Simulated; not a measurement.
# CdS2: the cost of one run

Method: DFT PBE, scalar-relativistic, plane waves, PAW.

### Step 1. The structure to begin with

The structure is tetragonal, space group I4/mmm (No. 139). Conventional cell: a = 3.718 Å, b = 3.718 Å, c = 9.120 Å, α = 90.00°, β = 90.00°, γ = 90.00°. Around Cd (site symmetry 4/mmm) lie 10 S at 3.03 to 3.06 Å. S (site symmetry 4mm) has 5 S at 3.01 to 3.05 Å and 5 Cd at 3.03 to 3.06 Å as nearest neighbours.

Coordinates:

```cif
data_structure
_symmetry_space_group_name_H-M 'I4/mmm'
_symmetry_Int_Tables_number 139
_cell_length_a 3.7178
_cell_length_b 3.7178
_cell_length_c 9.1203
_cell_angle_alpha 90.000
_cell_angle_beta 90.000
_cell_angle_gamma 90.000
_cell_volume 126.06
loop_
_atom_site_label
_atom_site_type_symbol
_atom_site_symmetry_multiplicity
_atom_site_Wyckoff_symbol
_atom_site_fract_x
_atom_site_fract_y
_atom_site_fract_z
_atom_site_occupancy
Cd1 Cd 2 a 0.00000 0.00000 0.00000 1
S1 S 4 e 0.50000 0.50000 0.16500 1
```

This is candidate A: MoSi2 (C11b) type (I4/mmm, No. 139).

(A quick probe on a coarse mesh, which set the mesh and smearing, is not shown.)

### Step 3. A loose first relaxation (candidate A)

Contents of input.yaml:

```yaml
crystal:
  lattice:
    - [-1.8589238748, 1.8589238748, 4.5601726303]
    - [1.8589238748, -1.8589238748, 4.5601726303]
    - [1.8589238748, 1.8589238748, -4.5601726303]
  atoms:
    - { symbol: Cd, position: [0.0, 0.0, 0.0] }
    - { symbol: S, position: [0.665, 0.665, 0.0] }
    - { symbol: S, position: [0.335, 0.335, 0.0] }
basis:
  ecutwfc: 420
kpoints:
  mp_grid: { grid: [6, 6, 6] }
hamiltonian:
  xc: pbe
scf:
  occupations: { method: gaussian, width: 0.1 }
  lower_state_search: "off"
output:
  forces: true
  stress: true
  eigenvalues: true
relax:
  adjacent_minimum: "off"
  f_tol: 0.04
  max_steps: 70
  cell: { stress_tol: 0.4 }
```

Launch:

```
dft run input.yaml --threads 1 --pin off --max-ram 2560MiB --backend cpu --events-out ev --progress --plain --runs-dir out
```

What time and memory should one allow on 1 thread of Arm Neoverse V1, shared host?

About 21 s, with a peak of 0.34 GiB.
